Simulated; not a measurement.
A generator proposed this cell of Dy₂Be.

```
Dy Be
1.0
     3.76069    0.00000    0.00000
    -1.88034    3.25685    0.00000
     0.00000    0.00000    4.29462
Dy Be
2 1
Direct
  0.33333 0.66667 0.50000
  0.66667 0.33333 0.50000
  0.00000 0.00000 0.00000
```

Level of theory: DFT PBE, scalar-relativistic, plane waves, PAW, and for the lanthanide a 4f-in-core norm-conserving potential. Plane waves to 630 eV, a k mesh through Γ of 6×6×4 on the computed 3-atom cell and Gaussian smearing (0.10 eV); no spin polarisation.

Formation energies are uncorrected and refer to the elements' standard structures at the same level.

Question: Estimate its pressure, forces and energy as it stands.

Answer: The pressure is 51.0 GPa (the mean over three directions, positive in compression), the largest force is 0.00 eV/Å (symmetry fixes the atoms), and the energy is +3.21 eV/atom against the elements. The shortest distance is 2.17 Å.

Question: Is it a good guess?

Answer: A poor one: relaxing gains about 2.6 eV/atom (the start's value is from the coarse mesh, so the gain is rough) in 22 ionic steps and ends at +0.58 eV/atom on the finer mesh. The symmetry stays P6/mmm (No. 191). The volume per atom grows by 28.8 %, from 17.5 to 22.6 Å³. The shortest distance goes from 2.17 Å (Dy–Dy) to 2.93 Å (Dy–Dy). The ratio c/a of the conventional cell changes by a factor of 0.52. Conventional cell: a = 5.079 Å, c = 3.033 Å. Dy is surrounded by 5 Dy at 2.93–3.03 Å, 6 Be at 3.30 Å and 6 Dy at 4.22 Å; around Be lie 2 Be at 3.03 Å and 12 Dy at 3.30 Å.

The last run used a 12×12×16 mesh (in the run's order of axes) for its 3-atom cell and Gaussian smearing of 0.10 eV. The relaxation can't lower the symmetry of the start, and the grade says only how near the guess is to its own end. A structure relaxed within its symmetry needn't be a true minimum. Another cell of Dy2Be relaxed alike, in P-3m1, lies 293 meV/atom lower, so this cell isn't the stable form at this level.

The lanthanide is trivalent by construction, without f bands, f moments or other valences. The reference runs of the other elements, and any phases without the lanthanide, used 420 eV, which shifts energies against them by under 10 meV/atom. The lanthanide's reference is the lowest of its hcp, dhcp and fcc cells.

Wall-clock times with 3 atoms in the input, where recorded: PBE single point, 4.7 s; PBE cell relaxation (4 runs), 26 s to 7.7 min each. They ran on one thread of Intel Xeon at 2.5 GHz (Skylake/Cascade Lake). Launch command: `dft run input.yaml --threads 1 --pin off --max-ram 2560MiB --backend cpu --events-out ev --progress --plain --runs-dir out`. The times give a sense of scale, and aren't a controlled comparison. The hosts were shared, and the program was a development build.
